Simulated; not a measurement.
Method: DFT PBE, scalar-relativistic, plane waves, PAW. Cutoff 420 eV, Γ-centred meshes of about 0.25 Å⁻¹ or finer for metals and 0.3 Å⁻¹ for insulators (2π included), Gaussian smearing. No spin polarisation.

A search over trial structures of ZrNb2N3 gave this relaxed cell.

```yaml
crystal:
  lattice:
    - [3.16981, 0.00000, 0.00000]
    - [-1.58491, 2.74514, 0.00000]
    - [0.00000, 0.00000, 7.72967]
  atoms:
    - { symbol: Zr, position: [0.00000, 0.00000, 0.00000] }
    - { symbol: Nb, position: [0.66667, 0.33333, 0.33673] }
    - { symbol: Nb, position: [0.33333, 0.66667, 0.66327] }
    - { symbol: N, position: [0.00000, 0.00000, 0.50000] }
    - { symbol: N, position: [0.66667, 0.33333, 0.82603] }
    - { symbol: N, position: [0.33333, 0.66667, 0.17397] }
```

Wave vectors count in units of this cell's reciprocal vectors.

Problem. Is this structure dynamically stable?

Solution. No. The phonons on a 3×3×1 q mesh of the computed 6-atom cell go imaginary, to 123i cm⁻¹ at q = (0.33, 0.33, 0.00). (Phonon run: 12×12×4 k mesh, Gaussian smearing of 0.10 eV.) With atoms moved at random and symmetry off, it falls by 18 meV/atom into P2_1/m (No. 11). Conventional cell: a = 5.490 Å, b = 3.160 Å, c = 7.779 Å, β = 90.9°. Zr has 6 N at 2.22–2.31 Å, 6 Nb at 3.11–3.26 Å and 6 Zr at 3.16–3.17 Å; Nb on its first site has 6 N at 2.20–2.35 Å, 7 Nb at 2.92–3.16 Å and 3 Zr at 3.11–3.25 Å; around Nb on its second site lie 6 N at 2.19–2.27 Å, 7 Nb at 2.92–3.24 Å, 3 Zr at 3.17–3.26 Å and 2 Nb at 3.42 Å; N on its first site has 6 Nb at 2.22–2.26 Å; 2 more sites not described.

```xyz
12
Lattice="5.4904 0.0000 0.0000 0.0000 3.1597 0.0000 -0.1218 0.0000 7.7777" Properties=species:S:1:pos:R:3 pbc="T T T"
Zr    4.1176    2.3698    0.0088
Zr    1.2511    0.7899    7.7689
Nb    3.0224    0.7899    2.6237
Nb    0.5681    2.3698    2.6228
Nb    2.3463    2.3698    5.1541
Nb    4.8006    0.7899    5.1549
N     4.1061    2.3698    3.7578
N     1.2626    0.7899    4.0199
N     3.0663    0.7899    6.4972
N     0.3531    2.3698    6.4001
N     2.3024    2.3698    1.2806
N     5.0156    0.7899    1.3777
```

Phonons of metals hang on the k mesh and the smearing.

Wall-clock times, where recorded: PBE cell relaxation (2 runs, 6 to 12 atoms), 35 s to 2.7 min each on one thread; PBE phonon run, 4.1 min on 3 threads. They ran on Intel Xeon 6975P-C (Granite Rapids). Launch command of the longest: `dft run input.yaml --threads 3 --pin off --max-ram 7680MiB --backend cpu --events-out ev --progress --plain --runs-dir out`. The times give a sense of scale, and aren't a controlled comparison. The hosts were shared, and the program was a development build.
